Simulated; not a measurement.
HfPt in the CsCl-type structure

**The experiment.** The Crystallography Open Database holds a cell as deposited of cubic HfPt (space group Pm-3m), temperature not stated (1964): a = 3.230 Å, 16.85 Å³/atom.

Computed with an electronic-structure code (plane waves, PAW, 500 eV cutoff): r²SCAN, scalar-relativistic, no spin polarisation, Γ-centred 10×10×10 mesh, 0.05 eV Gaussian smearing. The datasets are the program's generated set soft_2.

```yaml
crystal:
  lattice:
    - [3.31302, 0.00000, 0.00000]
    - [0.00000, 3.31302, 0.00000]
    - [0.00000, 0.00000, 3.31302]
  atoms:
    - { symbol: Hf, position: [0.00000, 0.00000, 0.00000] }
    - { symbol: Pt, position: [0.50000, 0.50000, 0.50000] }
```

The start was a prototype's sites filled with these elements; the Crystallography Open Database holds the compound in this structure.

The cell above was scaled in volume, its shape and atoms being fixed by the lattice's symmetry. Energies are counted from the cell above.

| V (Å³/atom) | ΔE (meV/atom) | P from the stress (GPa) |
| --- | --- | --- |
| 17.455 | 19.00 | 8.69 |
| 17.818 | 4.60 | 4.10 |
| 18.182 | 0.00 | 0.00 |
| 18.546 | 4.22 | -3.68 |
| 18.909 | 16.40 | -6.99 |
| 19.455 | 47.87 | -11.27 |

Do the energies and the pressures agree? Compare −ΔE/ΔV between neighbouring points (1 meV/Å³ = 0.1602 GPa) with the mean of their pressures.

```csv
interval (Å³/atom),−ΔE/ΔV (GPa),mean P (GPa)
17.45 to 17.82,6.3,6.4
17.82 to 18.18,2.0,2.1
18.18 to 18.55,-1.9,-1.8
18.55 to 18.91,-5.4,-5.3
18.91 to 19.45,-9.2,-9.1
```
They differ by 0.11 GPa at most.

What do the two routes give for V0, B0 and B0′?

A third-order Birch–Murnaghan fit of the energies: V0 = 18.18 Å³/atom, B0 = 194 GPa, B0′ = 4.2. A polynomial of P in ln V, with B = −dP/d ln V at P = 0: V0 = 18.18 Å³/atom, B0 = 195 GPa, B0′ = 4.5.

B0·V0 = 194.1 GPa × 18.18 Å³ = 22.03 eV/atom sets the scale: near the minimum ΔE ≈ ½ B0 V0 x², with x = V/V0 − 1, and a pressure of 1.9 GPa squeezes the volume by about 1 %. At the ends of the curve: x = −4.0 % predicts 17.7 meV/atom and the run gives 19.0; x = +7.0 % predicts 53.8 meV/atom and the run gives 47.9. Compression costs more and expansion less than the parabola says, since the crystal stiffens as it shrinks; B0′ measures that.

**Comparison.** The computed cell (3.313 Å, 18.18 Å³/atom) differs from the database's by +7.9 % in volume, about +2.6 % in length. The static lattice lacks zero-point motion and thermal expansion, roughly 0.4 to 0.9 % in volume at 300 K (room temperature assumed) by Grüneisen's rule, γ·3k_BT/(B0·V0) with γ of 1 to 2.5, so this level's own overestimate is larger than the figure, nearer 8.3 to 8.8 %. Spin–orbit coupling, left out, also moves the volume of such heavy elements' compounds. The database's entry may also be off.

Spin–orbit coupling, which matters for such heavy elements, is left out. The run is a metal.

Cost: 6 of the runs behind this (r2SCAN single point; inputs of 2 atoms) took 3.3 to 19 s of wall time each (median 4.8 s), on 2 threads of Arm Neoverse V1. Launch command: `dft run input.yaml --threads 2 --pin off --max-ram 2662MiB --backend cpu --events-out ev --progress --plain --runs-dir out`. The hosts were shared with other jobs. The program was a development build.
